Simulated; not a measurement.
# Tl2SiI2: start and end of a relaxation

A trial structure of Tl2SiI2 was built thus: random cell by space group and Wyckoff sites (P4/mmm, No. 123). The dimensions are guesses.

start:

Space group P4/mmm (No. 123). a = 4.431 Å, b = 4.431 Å, c = 9.521 Å, α = 90.00°, β = 90.00°, γ = 90.00°
```
atom  site  symmetry       x       y       z
  Tl    2f      mmm.  0.5000  0.0000  0.0000
  Si    1a     4/mmm  0.0000  0.0000  0.0000
   I    2h       4mm  0.5000  0.5000  0.3274
```

All numbers below come from DFT PBE, scalar-relativistic, plane waves, PAW. Cutoff 420 eV, Gaussian smearing, Γ-centred meshes. Cell and atoms relax first on a coarse mesh and then on a finer one. In between, the cell is made exact in the group found at 0.06 Å. In metals the finer mesh still leaves noise of several meV/atom or more. The steps can't lower the symmetry of their start. No spin polarisation.

end:

Space group P4/mmm (No. 123). a = 5.467 Å, b = 5.467 Å, c = 8.947 Å, α = 90.00°, β = 90.00°, γ = 90.00°
```tsv
atom	site	symmetry	x	y	z
Tl	2f	mmm.	0.5000	0.0000	0.0000
Si	1a	4/mmm	0.0000	0.0000	0.0000
I	2h	4mm	0.5000	0.5000	0.2333
```

The symmetry stays P4/mmm (No. 123). The volume per atom grows by 43.1 %, from 37.4 to 53.5 Å³. The shortest distance goes from 2.22 Å (Tl–Si) to 2.73 Å (Tl–Si). The ratio c/a of the conventional cell changes by a factor of 0.76. The energy falls by about 1.0 eV/atom (the start's value is from the coarse mesh).

```
Volume per atom                          : 53.5 Å³
Density                                  : 4.3 g/cm³
Formation energy                         : +0.10 eV/atom
Gap on the 8×8×4 mesh of the 5-atom cell : 0 eV (a metal)
```

Energies over the elements count from the elements' standard structures at the same level, with no fitted energy shifts. A positive value: parting into the elements would lower its energy.

The last run used Gaussian smearing of 0.10 eV. No dispersion correction is applied, so the spacing and binding between layers, chains or molecules are poorly described. Spin–orbit coupling, which can matter for I and Tl, is left out. The reference form of I is held partly by dispersion forces, which this level lacks. A structure relaxed within its symmetry needn't be a true minimum. In all, the 3 runs took 3.9 min on 1 thread of Arm Neoverse V1, with other jobs on the host. Another cell of Tl2SiI2 relaxed alike, in I4/mmm, lies 67 meV/atom lower, so this cell isn't the stable form at this level.
